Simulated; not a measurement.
## B started on a Si site in diamond Si, 64 atoms, charge −1

Theory: DFT, PBEsol, PAW, plane waves.

Command:

```sh
dft run in.yaml --threads 32 --pin off --max-ram 171000MiB --runs-dir r --events-out ev --progress --plain --backend cuda --devices 0,
```

The input less its lattice and atoms:

```yaml
crystal:
  symmetry: { detect: false }
kpoints:
  mp_grid: { grid: [1, 1, 1], shift: [0.25, 0.25, 0.25] }
hamiltonian:
  xc: pbesol
total_charge: -1
scf:
  occupations: { method: fermi_dirac, width: 0.01 }
relax:
  f_tol: 0.03
  max_steps: 80
  escape_saddle: false
  adjacent_minimum: "off"
output:
  forces: true
  eigenvalues: true
  populations: true
  charged_corrections: { epsilon: 11.7 }
```

Start:

```
Si B
1.0
    10.86558    0.00000    0.00000
     0.00000   10.86558    0.00000
     0.00000    0.00000   10.86558
Si B
63 1
Direct
  0.00004 0.00075 0.00218
  0.99860 0.00144 0.49928
  0.00357 0.50042 0.00178
  0.00104 0.49882 0.50512
  0.50293 0.00105 0.00215
  0.49794 0.00078 0.50212
  0.49980 0.49721 0.00004
  0.12147 0.12707 0.12709
  0.12597 0.12335 0.62404
  0.12509 0.62373 0.12452
  0.12461 0.62535 0.62610
  0.62708 0.12361 0.12589
  0.62702 0.12682 0.62596
  0.62548 0.62591 0.12756
  0.62548 0.62846 0.62494
  0.25105 0.25117 0.00149
  0.24985 0.25021 0.50063
  0.24918 0.74495 0.99606
  0.24961 0.75419 0.49961
  0.74897 0.24737 0.99892
  0.75092 0.25139 0.49953
  0.75071 0.75160 0.00081
  0.74897 0.74806 0.49904
  0.37379 0.37691 0.12683
  0.37584 0.37268 0.62212
  0.37407 0.87346 0.12277
  0.37509 0.87644 0.62498
  0.87586 0.37385 0.12543
  0.87348 0.37248 0.62450
  0.87290 0.87406 0.12650
  0.87549 0.87616 0.62543
  0.25518 0.00138 0.25344
  0.24849 0.00198 0.75244
  0.24798 0.50004 0.24817
  0.25136 0.50142 0.74748
  0.75217 0.99683 0.24901
  0.74853 0.00276 0.75208
  0.75194 0.50325 0.25181
  0.74609 0.49774 0.74874
  0.37373 0.12627 0.37578
  0.37569 0.12187 0.87543
  0.37442 0.62162 0.37335
  0.37600 0.62479 0.87709
  0.87471 0.12557 0.37288
  0.87528 0.12477 0.87592
  0.87554 0.62636 0.37364
  0.87328 0.62491 0.87197
  0.00192 0.25131 0.24905
  0.99999 0.25362 0.74639
  0.00277 0.74891 0.25401
  0.00011 0.74916 0.75019
  0.49795 0.25212 0.25130
  0.49959 0.24867 0.75294
  0.50041 0.74824 0.25051
  0.50226 0.74947 0.74945
  0.12372 0.37530 0.37504
  0.12430 0.37507 0.87773
  0.12451 0.87323 0.37533
  0.12360 0.87368 0.87348
  0.62411 0.37431 0.37751
  0.62663 0.37754 0.87369
  0.62760 0.87484 0.37421
  0.62450 0.87334 0.87455
  0.50156 0.49948 0.49819
```

Steps:

```csv
step,energy less the first (eV),largest force component (eV/Å)
start,0.000,1.759
1,-1.676,0.747
2,-1.763,0.606
3,-1.931,0.127
4,-1.935,0.123
5,-1.937,0.006
6,-1.937,0.006
```

A structure on the way, about -1.76 eV from the start:

```xyz
64
Lattice="10.8656 0.0000 0.0000 0.0000 10.8656 0.0000 0.0000 0.0000 10.8656" Properties=species:S:1:pos:R:3 pbc="T T T"
Si    0.0043    0.0023    0.0135
Si   10.8570    0.0038    5.4322
Si    0.0073    5.4335    0.0043
Si    0.0056    5.4307    5.4543
Si    5.4444   10.8649    0.0087
Si    5.4309    0.0033    5.4433
Si    5.4347    5.4242    0.0082
Si    1.3567    1.3705    1.3738
Si    1.3737    1.3639    6.7786
Si    1.3665    6.7814    1.3641
Si    1.3766    6.7913    6.7968
Si    6.7873    1.3682    1.3749
Si    6.8006    1.3730    6.7994
Si    6.7943    6.7945    1.3808
Si    6.6797    6.6783    6.6747
Si    2.7278    2.7240    0.0066
Si    2.7530    2.7508    5.4578
Si    2.7182    8.1285   10.8503
Si    2.7422    8.1341    5.4137
Si    8.1468    2.7101    0.0000
Si    8.1179    2.7513    5.4165
Si    8.1478    8.1464   10.8621
Si    8.1124    8.1069    5.4436
Si    4.0751    4.0848    1.3838
Si    4.2042    4.1813    6.6712
Si    4.0782    9.4951    1.3599
Si    4.0778    9.5010    6.7927
Si    9.5016    4.0823    1.3720
Si    9.4982    4.0633    6.7917
Si    9.5007    9.5007    1.3654
Si    9.4962    9.4986    6.7803
Si    2.7409    0.0072    2.7332
Si    2.7162    0.0070    8.1565
Si    2.7374    5.4570    2.7429
Si    2.7572    5.4137    8.1104
Si    8.1507   10.8560    2.7192
Si    8.1452    0.0000    8.1527
Si    8.1273    5.4246    2.7561
Si    8.1018    5.4340    8.1108
Si    4.0786    1.3770    4.0861
Si    4.0898    1.3588    9.5056
Si    4.1845    6.6756    4.1827
Si    4.0866    6.7835    9.5044
Si    9.4985    1.3740    4.0777
Si    9.5121    1.3567    9.5093
Si    9.5070    6.7897    4.0779
Si    9.4924    6.7741    9.4880
Si    0.0054    2.7300    2.7220
Si    0.0073    2.7277    8.1405
Si    0.0130    8.1452    2.7348
Si   10.8580    8.1383    8.1412
Si    5.4513    2.7597    2.7612
Si    5.4159    2.7416    8.1271
Si    5.4133    8.1154    2.7445
Si    5.4589    8.1101    8.1128
Si    1.3703    4.0807    4.0853
Si    1.3746    4.0874    9.5094
Si    1.3683    9.5028    4.0840
Si    1.3521    9.4980    9.5009
Si    6.6806    4.1955    4.2086
Si    6.7927    4.0821    9.5014
Si    6.7925    9.4969    4.0776
Si    6.7795    9.4922    9.4949
B     5.3751    5.4273    5.4092
```

End:

```xyz
64
Lattice="10.8656 0.0000 0.0000 0.0000 10.8656 0.0000 0.0000 0.0000 10.8656" Properties=species:S:1:pos:R:3 pbc="T T T"
Si    0.0022    0.0001    0.0043
Si   10.8641   10.8652    5.4351
Si   10.8641    5.4329    0.0011
Si    0.0005    5.4318    5.4357
Si    5.4326   10.8649    0.0012
Si    5.4330   10.8643    5.4355
Si    5.4331    5.4316    0.0027
Si    1.3634    1.3617    1.3643
Si    1.3805    1.3784    6.7891
Si    1.3800    6.7864    1.3807
Si    1.3714    6.7927    6.7956
Si    6.7877    1.3786    1.3815
Si    6.7951    1.3681    6.7961
Si    6.7949    6.7929    1.3716
Si    6.6254    6.6235    6.6264
Si    2.7238    2.7227    0.0044
Si    2.7688    2.7666    5.4615
Si    2.7195    8.1469    0.0028
Si    2.7646    8.1001    5.4188
Si    8.1491    2.7174    0.0038
Si    8.1000    2.7643    5.4197
Si    8.1460    8.1446   10.8613
Si    8.0939    8.0916    5.4463
Si    4.0803    4.0785    1.3802
Si    4.2355    4.2346    6.6465
Si    4.0810    9.4894    1.3828
Si    4.0751    9.4975    6.7954
Si    9.4905    4.0803    1.3835
Si    9.5004    4.0725    6.7957
Si    9.5079    9.5063    1.3603
Si    9.4850    9.4834    6.7812
Si    2.7241    0.0022    2.7254
Si    2.7192    0.0003    8.1501
Si    2.7678    5.4587    2.7695
Si    2.7655    5.4164    8.1026
Si    8.1481    0.0005    2.7210
Si    8.1468   10.8586    8.1480
Si    8.1010    5.4170    2.7671
Si    8.0930    5.4428    8.0947
Si    4.0810    1.3765    4.0818
Si    4.0811    1.3811    9.4912
Si    4.2351    6.6445    4.2364
Si    4.0759    6.7919    9.5012
Si    9.4899    1.3815    4.0823
Si    9.5091    1.3567    9.5099
Si    9.5012    6.7921    4.0763
Si    9.4846    6.7789    9.4852
Si    0.0037    2.7228    2.7251
Si    0.0035    2.7175    8.1507
Si    0.0033    8.1476    2.7207
Si   10.8609    8.1442    8.1465
Si    5.4610    2.7672    2.7703
Si    5.4186    2.7638    8.1013
Si    5.4180    8.0994    2.7657
Si    5.4466    8.0921    8.0953
Si    1.3782    4.0792    4.0825
Si    1.3816    4.0813    9.4930
Si    1.3811    9.4909    4.0835
Si    1.3581    9.5065    9.5096
Si    6.6448    4.2355    4.2377
Si    6.7933    4.0732    9.5020
Si    6.7929    9.4981    4.0769
Si    6.7796    9.4845    9.4871
B     5.4201    5.4213    5.4228
```

The run converged.

Time: 6 s of wall time on one NVIDIA GB300 with 32 processor threads, on a host shared with other runs; peak host memory 1.9 GiB.

Problem. How much energy did the relaxation gain, and which atom moved most?

Solution. 1.94 eV in 6 steps, from a start with small random displacements; atom 15 (Si) moved 0.31 Å, the median atom 0.04 Å (drift of the whole cell removed).

The one k point has no symmetry partners, which can distort the end along one axis.
